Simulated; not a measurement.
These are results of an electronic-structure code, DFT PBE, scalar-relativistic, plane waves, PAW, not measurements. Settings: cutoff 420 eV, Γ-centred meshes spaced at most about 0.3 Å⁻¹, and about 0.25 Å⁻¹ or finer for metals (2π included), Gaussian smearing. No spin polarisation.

These are static total energies at zero pressure.

Compare these two cells of ScSiS4, each relaxed at this level.

A.

Space group P4/mmm (No. 123). a = 3.408 Å, b = 3.408 Å, c = 11.020 Å, α = 90.00°, β = 90.00°, γ = 90.00°
| atom | site | symmetry | x | y | z |
| --- | --- | --- | --- | --- | --- |
| Sc | 1d | 4/mmm | 0.5000 | 0.5000 | 0.5000 |
| Si | 1a | 4/mmm | 0.0000 | 0.0000 | 0.0000 |
| S | 2g | 4mm | 0.0000 | 0.0000 | 0.6219 |
| S | 2h | 4mm | 0.5000 | 0.5000 | 0.0962 |

B.

Space group P6/mmm (No. 191). a = 4.591 Å, b = 4.591 Å, c = 9.846 Å, α = 90.00°, β = 90.00°, γ = 120.00°
| atom | site | symmetry | x | y | z |
| --- | --- | --- | --- | --- | --- |
| Sc | 1b | 6/mmm | 0.0000 | 0.0000 | 0.5000 |
| Si | 1a | 6/mmm | 0.0000 | 0.0000 | 0.0000 |
| S | 2d | -6m2 | 0.3333 | 0.6667 | 0.5000 |
| S | 2e | 6mm | 0.0000 | 0.0000 | 0.1974 |

Problem. Which form is favoured at zero pressure, and by what margin per atom?

Solution. A is lower, by 102 meV/atom. A has space group P4/mmm (No. 123), 21.3 Å³/atom and no gap on its mesh; B has space group P6/mmm (No. 191), 30.0 Å³/atom and no gap. Counting S atoms around Sc and Si (those within 1.25 times the shortest such distance or 1.15 times the sum of covalent radii, 1.27 where that leaves under three; a plus sign parts nearer from farther groups; the shortest distance is added where it exceeds 1.18 times the sum of covalent radii), A has Sc 8, Si 8 from 2.6 Å and B has Sc 6+2, Si 2. A holds S–S pairs (shortest 2.12 Å); in B the shortest S–S distance is 2.65 Å, near bonding range too. Both come from invented guesses. The lowest form computed isn't among them: it has space group P4mm (No. 99), 28.5 Å³/atom and lies 57 meV/atom below the best shown.

No dispersion correction is applied, so the spacing and binding between layers, chains or molecules are poorly described (P4/mmm), and this can change margins and order among such cells. In P4/mmm, P6/mmm an odd number of electrons in the primitive cell allows no gap without spin; a larger cell or a magnetic state could open one. A magnetic state wasn't ruled out in cells without spin, among them P4/mmm, P6/mmm. Cells relaxed within their symmetry can be saddle points. Some types were kept out of the candidates beforehand, so the set may lack a known form.
